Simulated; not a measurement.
The elements of this relaxed trial crystal are hidden behind letters.

```
lattice vectors (Å)
  -2.4455    2.4455    8.7487
   2.4455   -2.4455    8.7487
   2.4455    2.4455   -8.7487
fractional positions
X 0.1327 0.1327 0.0000
X 0.8650 0.8650 0.0000
X 0.4916 0.9916 0.5000
X 0.9916 0.4916 0.5000
X 0.6848 0.6848 0.0000
Z 0.3371 0.3371 0.0000
Q 0.9972 0.9972 0.0000
```

Method: DFT PBE, scalar-relativistic, plane waves, PAW. Plane waves to 420 eV, a 10×10×10 mesh through Γ for the 7-atom cell and 0.10 eV Gaussian smearing; no spin polarisation.

* Space group: I4mm (No. 107)
* Conventional cell: a = 4.891 Å, c = 17.497 Å
* Volume per atom: 29.90 Å³
* Density: 2.64 g/cm³
* Energy over the elements: −0.38 eV/atom
* Gap on the 10×10×10 mesh of the 7-atom cell: 0 eV (a metal)

Energies are uncorrected and count from the elements' standard states at the same level.

Q: X is an s-block element of period 4, Z is a p-block element of period 5 and Q is a p-block element of period 2. Which elements are they?

A: X = Ca, Z = Sn, Q = N, so the formula is Ca5SnN. Density times volume gives a mean mass of 2.64 × 29.90/1.6605 = 47.5 u per atom, and this set has 47.6 u. Ca on a site of symmetry 4mm has 1 N at 2.37 Å, 8 Ca at 3.48–3.58 Å and 1 Sn at 3.58 Å; Sn is surrounded by 9 Ca at 3.49–3.65 Å; N is surrounded by 6 Ca at 2.31–2.45 Å; 3 more sites not described. Other sets within the hints have nearly the same mass, so mass alone doesn't settle it; this one was computed.

The cell is a metal run without spin; a magnetic state may lie lower. Symmetry constrained the relaxation, so the result can be a saddle point. Another cell of the same search, in Cm, lies 69 meV/atom lower, so this cell isn't the stable form at this level.

Cost: 3 of the runs behind this (PBE cell relaxation; inputs of 7 atoms) took 2.2 to 9 min of wall time each, on one thread of Intel Xeon at 2.7 GHz. Launch command: `dft run input.yaml --threads 1 --pin off --max-ram 2560MiB --backend cpu --events-out ev --progress --plain --runs-dir out`. The hosts were shared with other jobs. The program was a development build.
